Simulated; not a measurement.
# Structure relaxation of H3Rh

Level of theory: DFT PBE, scalar-relativistic, plane waves, PAW. Cutoff 420 eV, Γ-centred k mesh, Gaussian smearing, no spin polarisation in the final step.

The start puts H3Rh on the Na3As structure type (P6_3/mmc, No. 194), with Rh in place of As, H in place of Na, at a guessed volume.

```xyz
8
Lattice="3.6211 0.0000 0.0000 -1.8106 3.1360 0.0000 0.0000 0.0000 6.3262" Properties=species:S:1:pos:R:3 pbc="T T T"
H     0.0000    0.0000    1.5815
H     0.0000    0.0000    4.7446
H     0.0000    2.0907    3.6901
H     1.8106    1.0453    0.5270
H     0.0000    2.0907    5.7992
H     1.8106    1.0453    2.6361
Rh    0.0000    2.0907    1.5815
Rh    1.8106    1.0453    4.7446
```

Cell and atoms relax at zero pressure; the relaxation can't lower the symmetry of the start. After a coarse first stage the cell is made exact in the group found at 0.06 Å.

The zero of energy is the elements' standard structures at the same level (H₂ as a molecule); no fitted shifts are applied.

Task: Which crystal results?

Result: It keeps P6_3/mmc (No. 194). The result has the Na3As structure. Conventional cell: a = 3.138 Å, c = 5.682 Å. H on Wyckoff site b (2 atoms of the primitive cell) is coordinated by 3 Rh at 1.81 Å and 6 H at 2.06 Å; around H on Wyckoff site f (4 atoms of the primitive cell) lie 1 Rh at 1.87 Å, 7 H at 1.94–2.06 Å and 3 Rh at 2.06 Å; around Rh lie 5 H at 1.81–1.87 Å and 6 H at 2.06 Å.

```cif
data_structure
_symmetry_space_group_name_H-M 'P6_3/mmc'
_symmetry_Int_Tables_number 194
_cell_length_a 3.1380
_cell_length_b 3.1380
_cell_length_c 5.6815
_cell_angle_alpha 90.000
_cell_angle_beta 90.000
_cell_angle_gamma 120.000
_cell_volume 48.45
loop_
_atom_site_label
_atom_site_type_symbol
_atom_site_symmetry_multiplicity
_atom_site_Wyckoff_symbol
_atom_site_fract_x
_atom_site_fract_y
_atom_site_fract_z
_atom_site_occupancy
H1 H 2 b 0.00000 0.00000 0.25000 1
H2 H 4 f 0.33333 0.66667 0.57894 1
Rh1 Rh 2 c 0.33333 0.66667 0.25000 1
```

Task: What are its volume, energy, density and gap?

Result: The volume per atom is 6.06 Å³. The density is 7.26 g/cm³. The energy over the elements is 0.24 eV/atom. The gap on the 12×12×8 mesh is 0 eV (a metal).

The final run used a 12×12×8 mesh on its 8-atom cell and 0.10 eV smearing. The k mesh leaves about 4 meV/atom of noise in metals. A structure relaxed within its symmetry needn't be a true minimum.

Cost: 3 runs of about 1 core-minutes in all, on Arm Neoverse V1 (shared hosts).